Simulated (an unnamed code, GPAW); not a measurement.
## A script for SnS₂ (PBE in single-zeta orbitals)

These are simulated results from GPAW 26.7.0, not measurements. The cell was built from a prototype and was relaxed with r2SCAN in plane waves (unnamed code). It may be hypothetical. It is a single sheet, repeated along a and b, with vacuum along c. All runs are without spin polarisation.

The sheet's in-plane cell has a = 3.671 Å, b = 3.671 Å (γ = 120.0°), and its outermost atoms lie 2.92 Å apart along the normal. Around Sn lie 6 S at 2.57 Å; around S lie 3 Sn at 2.57 Å.

The basis is minimal: single zeta, one radial function for each shell that the log's basis lists. It describes the filled bands fairly and the empty ones poorly.

run.py reads:

```python
import json
from ase import Atoms
from gpaw import GPAW, PW, FermiDirac

atoms = Atoms(['Sn', 'S', 'S'],
              cell=[[3.67058029, 0.0, 0.0], [-1.83529014, 3.17881578, 0.0], [0.0, 0.0, 29.68792495]],
              scaled_positions=[[0.0, 0.0, 0.303153555], [0.333333333, 0.666666667, 0.352390314], [0.666666667, 0.333333333, 0.253916797]],
              pbc=True)
calc = GPAW(mode='lcao', basis='sz(dzp)', h=0.2, xc='PBE', kpts={'size': (6, 6, 1), 'gamma': True},
            occupations=FermiDirac(0.02), maxiter=100, legacy_gpaw=True, txt='gpaw.txt')
atoms.calc = calc
res = {'energy': atoms.get_potential_energy(force_consistent=True)}
res['electrons'] = calc.get_number_of_electrons()
res['k'] = calc.get_ibz_k_points().tolist()
res['levels'] = [calc.get_eigenvalues(kpt=i).tolist() for i in range(len(res['k']))]
points = [[0.0, 0.0, 0.0], [0.5, 0.0, 0.0], [0.333333, 0.333333, 0.0], [0.0, 0.148437, 0.0], [0.0, 0.5, 0.0]]
bands = calc.fixed_density(kpts=points, symmetry='off', txt='bands.txt')
res['points'] = [bands.get_eigenvalues(kpt=i).tolist() for i in range(len(points))]
json.dump(res, open('results.json', 'w'))
print('free energy (eV):', round(res['energy'], 5))
```

Command: `python run.py`.

The log gpaw.txt, trimmed of paths, versions and times, then the last line on the terminal. An iter line gives the energy in eV and the logarithms of the changes of orbitals (plane waves alone) and density (c: converged):

```
___ ___ ___ _ _ _
 |   |   |_  | | | |

 | | | | | . | | | |

 |__ |  _|___|_____|  26.7.0
 |___|_|

Input parameters:
  basis: sz(dzp)
  h: 0.2
  kpts: {gamma: True,
         size: (6, 6, 1)}
  maxiter: 100
  mode: lcao
  occupations: {fixmagmom: False,
                name: fermi-dirac,
                width: 0.02}
  xc: PBE

System changes: positions, numbers, cell, pbc, initial_charges, initial_magmoms

Initialize ...

species:
  Sn:
    name:    Tin
    Z:       50.0
    valence: 14
    core:    36
    charge:  0.0  # [|e|]
    compensation charges:
      type: gauss
      rc: 0.38  # [Å]
      lmax: 2
    cutoffs:
      filter: 2.23  # [Å]
      core: 2.35  # [Å]
    projectors
    | kind |    occ | energy [eV] | rcut [Å] |

    |------|--------|-------------|----------|

    |   5s |  2.000 |     -10.538 |    1.201 |

    |   5p |  2.000 |      -3.696 |    1.270 |

    |   4d | 10.000 |     -25.845 |    1.185 |

    |    s |        |      16.674 |    1.201 |

    |    p |        |      23.515 |    1.270 |

    |    d |        |       1.367 |    1.185 |

    LCAO basis set for Sn:
      Name: sz(dzp)
      Number of radial functions: 3
      Number of spherical harmonics: 9
        l=0, rc=7.1250 Bohr: 5s-sz confined orbital
        l=1, rc=9.5469 Bohr: 5p-sz confined orbital
        l=2, rc=4.0625 Bohr: 4d-sz confined orbital
      Number of RI-basis functions 0

  S:
    name:    Sulfur
    Z:       16.0
    valence: 6
    core:    10
    charge:  0.0  # [|e|]
    compensation charges:
      type: gauss
      rc: 0.24  # [Å]
      lmax: 2
    cutoffs:
      filter: 1.77  # [Å]
      core: 1.66  # [Å]
    projectors
    | kind |    occ | energy [eV] | rcut [Å] |

    |------|--------|-------------|----------|

    |   3s |  2.000 |     -17.254 |    0.974 |

    |   3p |  4.000 |      -7.008 |    0.979 |

    |    s |        |       9.957 |    0.974 |

    |    p |        |      20.203 |    0.979 |

    |    d |        |       0.000 |    0.900 |

    LCAO basis set for S:
      Name: sz(dzp)
      Number of radial functions: 2
      Number of spherical harmonics: 4
        l=0, rc=5.5156 Bohr: 3s-sz confined orbital
        l=1, rc=6.9375 Bohr: 3p-sz confined orbital
      Number of RI-basis functions 0

Reference energy: -189725.933102  # eV

Spin-paired calculation

Convergence criteria:
 Maximum [total energy] change in last 3 cyles: 0.0005 eV / valence electron
 Maximum integral of absolute [dens]ity change: 0.0001 electrons / valence electron
 Maximum integral of absolute [eigenst]ate change: 4e-08 eV^2 / valence electron
 Maximum number of scf [iter]ations: 100
 (Square brackets indicate name in SCF output, whereas a 'c' in
 the SCF output indicates the quantity has converged.)

Symmetries present (total): 2

  ( 1  0  0)  ( 0 -1  0)
  ( 0  1  0)  (-1  0  0)
  ( 0  0  1)  ( 0  0  1)

36 k-points: 6 x 6 x 1 Monkhorst-Pack grid + [1/12,1/12,0.000000]
13 k-points in the irreducible part of the Brillouin zone
       k-points in crystal coordinates                weights
   0:     0.00000000    0.00000000    0.00000000          1/36
   1:     0.16666667   -0.16666667    0.00000000          2/36
   2:     0.16666667    0.00000000    0.00000000          4/36
   3:     0.16666667    0.16666667    0.00000000          2/36
   4:     0.33333333   -0.33333333    0.00000000          2/36
   5:     0.33333333   -0.16666667    0.00000000          4/36
   6:     0.33333333    0.00000000    0.00000000          4/36
   7:     0.33333333    0.16666667    0.00000000          4/36
   8:     0.33333333    0.33333333    0.00000000          2/36
   9:     0.50000000    0.00000000    0.00000000          2/36
          ...
  12:     0.50000000    0.50000000    0.00000000          1/36

Wave functions: LCAO
  Diagonalizer: Serial LAPACK
  Atomic Correction: dense with blas
  Data-type: complex

Occupation numbers: Fermi-Dirac:
  width: 0.0200  # eV

Eigensolver
   LCAO using direct dense diagonalizer

Densities:
  Coarse grid: 16*16*148 grid
  Fine grid: 32*32*296 grid
  Total Charge: 0.000000

Density mixing:
  Method: separate
  Backend: msr1
  Linear mixing parameter: 0.05
  old densities: 10
  Width of damping distribution: 1.1
  Damping of long wavelength oscillations: 20

Hamiltonian:
  XC and Coulomb potentials evaluated on a 32*32*296 grid
  Using the PBE Exchange-Correlation functional
  Interpolation: tri-quintic (5. degree polynomial)
  Poisson solver: FastPoissonSolver using
    Stencil: 8*3+1=25 point O(h^6) finite-difference Laplacian
    FFT axes: [np.int64(0), np.int64(1), np.int64(2)]
    FST axes: []

XC parameters: PBE with 2 nearest neighbor stencil

Total number of cores used: 1

Number of atoms: 3
Number of atomic orbitals: 17
Number of bands in calculation: 17
Number of valence electrons: 26
Bands to converge: occupied
Positions:
   0 Sn     0.000000    0.000000    9.000000    ( 0.0000,  0.0000,  0.0000)
   1 S      0.000000    2.119211   10.461737    ( 0.0000,  0.0000,  0.0000)
   2 S      1.835290    1.059605    7.538263    ( 0.0000,  0.0000,  0.0000)

Unit cell:
           periodic     x           y           z      points  spacing
  1. axis:    yes    3.670580    0.000000    0.000000    16     0.1987
  2. axis:    yes   -1.835290    3.178816    0.000000    16     0.1987
  3. axis:    yes    0.000000    0.000000   29.687925   148     0.2006

  Lengths:   3.670580   3.670580  29.687925
  Angles:   90.000000  90.000000 120.000000

Effective grid spacing dv^(1/3) = 0.2091

iter:   1   -10.792081        c
iter:   2   -10.553325        c -1.13
iter:   3    -9.664070        c -1.18
iter:   4    -9.646273        c -1.94
iter:   5    -9.641392        c -2.24
iter:   6    -9.641277c       c -3.10
iter:   7    -9.641266c       c -3.53
iter:   8    -9.641266c       c -4.45c

Converged after 8 iterations.

Energy contributions relative to reference atoms: (reference = -189725.933102)

Kinetic:        +83.476085
Potential:      -74.656617
External:        +0.000000
XC:             -18.727353
Entropy (-ST):   -0.000000
Local:           +0.266620
SIC:             +0.000000
--------------------------
Free energy:     -9.641266
Extrapolated:    -9.641266

Showing only first 2 kpts
 Kpt  Band  Eigenvalues  Occupancy
  0    11     -5.38199    2.00000
  0    12     -5.38104    2.00000
  0    13     -3.00302    0.00000
  0    14     -1.11287    0.00000

  1    11     -5.45805    2.00000
  1    12     -5.28997    2.00000
  1    13     -2.42288    0.00000
  1    14     -0.33510    0.00000

Fermi level: -3.64372

Gap: 2.077 eV
Transition (v -> c):
  (s=0, k=3, n=12, [0.17, 0.17, 0.00]) -> (s=0, k=9, n=13, [0.50, 0.00, 0.00])
Direct/indirect transitions are different
Direct gap: 2.206 eV
Transition at: (s=0, k=9, n=12, [0.50, 0.00, 0.00])

free energy (eV): -9.64127
```

The gap in the log is over the mesh alone; results.json adds the listed points. PBE in single-zeta orbitals gives a gap of 2.08 eV. On the same cell, plane-wave PBE (unnamed code, 12×12×1 k points and the special points) gives a gap of 1.64 eV and r2SCAN a gap of 1.97 eV; on shared hosts these took about 11 and 30 core-seconds on the 3-atom cell. Spin-orbit coupling, left out in all these runs, can cut or reorder the gap by tenths of an eV, up to about 1 eV with Pb or Bi.

Spin-orbit coupling is left out, which matters wherever the heavy atoms make up the band edges.
